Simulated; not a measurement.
Cu Kα1 powder pattern (kinematic, no thermal factors).
```csv
2θ (°),relative intensity
15.53,20
27.31,57
28.79,36
34.13,100
37.70,90
46.06,19
47.32,63
47.82,17
50.11,6
50.73,8
55.50,8
56.34,5
59.63,19
60.85,7
62.03,20
65.42,2
66.31,5
68.18,6
69.55,33
71.89,3
75.86,6
76.58,4
78.04,5
79.43,17
80.51,3
81.55,19
84.39,7
84.62,7
85.43,2
87.16,6
88.08,11
```

The pattern is computed from a structure relaxed with the program, DFT PBE+D3(BJ), scalar-relativistic, plane waves, PAW. No spin polarisation. Its elements are Se, Sn.

Question: Give the structure.

Answer: SnSe2.
Space group R3m:H (No. 160). a = 3.839 Å, b = 3.839 Å, c = 17.105 Å, α = 90.00°, β = 90.00°, γ = 120.00°
```
atom  site  symmetry       x       y       z
  Sn    3a        3m  0.6667  0.3333  0.2515
  Se    3a        3m  0.6667  0.3333  0.0182
  Se    3a        3m  0.3333  0.6667  0.1490
```

A pattern alone doesn't exclude other cells with like lines; this is the one computed.

The cell was found from a structure generator's guess, not taken from experiment.

Wall-clock times with 3 atoms in the input, where recorded: PBE+D3(BJ) cell relaxation, 2.3 min; PBE+D3(BJ) single point, 2.8 min. They ran on one thread of Intel Xeon at 2.7 GHz. The times give a sense of scale, and aren't a controlled comparison. The hosts were shared, and the program was a development build.
